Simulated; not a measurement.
This trial cell of MoS₂ was written down by chemical analogy (P6_3/mmc, No. 194). Its size is a guess.

```
CELL_PARAMETERS angstrom
3.18000 0.00000 0.00000
-1.59000 2.75396 0.00000
0.00000 0.00000 14.10000
ATOMIC_POSITIONS crystal
Mo 0.00000 0.00000 0.25000
Mo 0.00000 0.00000 0.75000
S 0.33333 0.66667 0.36150
S 0.33333 0.66667 0.13850
S 0.66667 0.33333 0.86150
S 0.66667 0.33333 0.63850
```

The calculation used DFT PBE, scalar-relativistic, plane waves, PAW. Cutoff 420 eV, Gaussian smearing, Γ-centred meshes. Cell and atoms relax first on a coarse mesh, the cell is then made exact in the group found at 0.06 to 0.08 Å, and last on a converged mesh; the steps can't lower the symmetry of their start. Collinear spin, starting moments Mo 1.0 (×2) μB; the moments died out early, so the last step has no spin.

A guess keeps its type if space group and coordination stay and the shape of the cell changes little (axis ratios within about 15 %, angles within 6°); the volume may change.

Question: Does it keep its structure type, or change into something else?

Answer: It keeps its type. The symmetry stays P6_3/mmc (No. 194). The volume per atom grows by 6.6 %, from 20.6 to 21.9 Å³. The shortest distance goes from 2.42 Å (Mo–S) to 2.41 Å (Mo–S). The ratio c/a of the conventional cell changes by a factor of 1.06. Counting neighbours within 15 % of an atom's shortest distance, the start has Mo 6, S 3 and the end Mo 6, S 3.

The last run used a 12×12×2 mesh (in the run's order of axes) for its 6-atom cell and Gaussian smearing of 0.02 eV. Weakly bound directions are ill-defined at this level, which has no dispersion term. A later test with randomly moved atoms came back to the same energy, though modes that don't fit the test's cell weren't probed.

Time and hardware: 3 of the runs behind this (PBE cell relaxation; inputs of 6 atoms) took 5 to 29 s of wall time each, on one thread of AMD EPYC 9R45 (Zen 5). Launch command: `dft run input.yaml --threads 1 --pin off --max-ram 2560MiB --backend cpu --events-out ev --progress --plain --runs-dir out`. The hosts were shared with other jobs. The program was a development build.
